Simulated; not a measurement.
**ZrIr$_{2}$: relaxation**

input.yaml:

```yaml
crystal:
  lattice:
    - [0.0, 3.553201, 3.553201]
    - [3.553201, 0.0, 3.553201]
    - [3.553201, 3.553201, 0.0]
  atoms:
    - { symbol: Ir, position: [0.625, 0.625, 0.625] }
    - { symbol: Ir, position: [0.125, 0.625, 0.625] }
    - { symbol: Ir, position: [0.625, 0.625, 0.125] }
    - { symbol: Ir, position: [0.625, 0.125, 0.625] }
    - { symbol: Zr, position: [0.0, 0.0, 0.0] }
    - { symbol: Zr, position: [0.25, 0.25, 0.25] }
  symmetry: { tolerance: 0.0003 }
kpoints:
  mp_grid: { grid: [6, 6, 6], shift: [0, 0, 0] }
magnetization:
  noncollinear: true
  spin_orbit: true
scf:
  occupations: { method: fermi_dirac }
  lower_state_search: "off"
hamiltonian:
  pseudopotentials: { kind: paw_fr }
  xc: pbe
basis:
  ecutwfc: 420
  fft_grid_basis: typed
relax:
  max_steps: 80
  cell: { p_target: 0.0 }
output:
  forces: true
  stress: true
  eigenvalues: true
  bader: true
  populations: true
  elf: true
  write_potential: true
  volumetric_format: npy
  dos:
    e_range: [-12, 8]
    de: 0.05
    projected: { site_lists: { Ir: [Ir], Zr: [Zr] } }
    method: { smearing: { sigma: 0.1, scheme: gaussian } }
  write_density: true
checkpoint:
  read: saved_state
```

Run with:

```bash
dft run input.yaml --threads 2 --pin off --max-ram 2560MiB --backend cpu --events-out ev --progress --plain --runs-dir out
```

Origin of the cell: a known structure type with other elements, at an estimated volume, so it need not be a known compound.

The smearing width isn't typed, so it takes its default of 0.1 eV.

The saved state is a converged single point of the same cell.

Steps («new basis» is an SCF on plane waves selected anew at the same cell):

```csv
step,ΔF (meV/atom),max force component (eV/Å),P (GPa),volume (Å³),SCF iterations,step was
1,0.0,0.000,43.78,89.72,6,accepted
2,-252.7,0.000,-2.55,103.49,7,accepted
3,-254.2,0.000,-0.55,102.63,5,accepted
4,-254.3,0.000,-0.01,102.40,4,accepted
5,-255.1,0.000,-0.02,102.40,7,new basis
```

Before:

Space group Fd-3m (No. 227); the run's cell has a = 5.025 Å, b = 5.025 Å, c = 5.025 Å, α = 60.00°, β = 60.00°, γ = 60.00°. Shortest distances: Ir–Ir 2.51 Å, Ir–Zr 2.95 Å, Zr–Zr 3.08 Å.

The relaxed structure.

Space group Fd-3m (No. 227); the run's cell has a = 5.251 Å, b = 5.251 Å, c = 5.251 Å, α = 60.00°, β = 60.00°, γ = 60.00°. Shortest distances: Ir–Ir 2.63 Å, Ir–Zr 3.08 Å, Zr–Zr 3.22 Å.

```
CELL_PARAMETERS angstrom
0.00000 3.71325 3.71325
3.71325 0.00000 3.71325
3.71325 3.71325 0.00000
ATOMIC_POSITIONS crystal
Ir 0.62500 0.62500 0.62500
Ir 0.12500 0.62500 0.62500
Ir 0.62500 0.62500 0.12500
Ir 0.62500 0.12500 0.62500
Zr 0.00000 0.00000 0.00000
Zr 0.25000 0.25000 0.25000
```

```
Free energy lowered by                                                                 : 255.1 meV/atom
Volume change                                                                          : 14.13 %
Final pressure                                                                         : -0.02 GPa
Relaxation steps listed                                                                : 5
Formation energy (elements under the same functional, gases as molecules, uncorrected) : -0.699 eV/atom
Gap on the mesh                                                                        : none (metal)
```

Caveats: no moments, though an odd count or open d shells may carry them; the relaxation held the start's symmetry, so the end may be a saddle point.

It ran for 2.2 min on 2 threads of Arm Neoverse V1, on a shared host, peak memory 0.9 GiB, from a saved density.
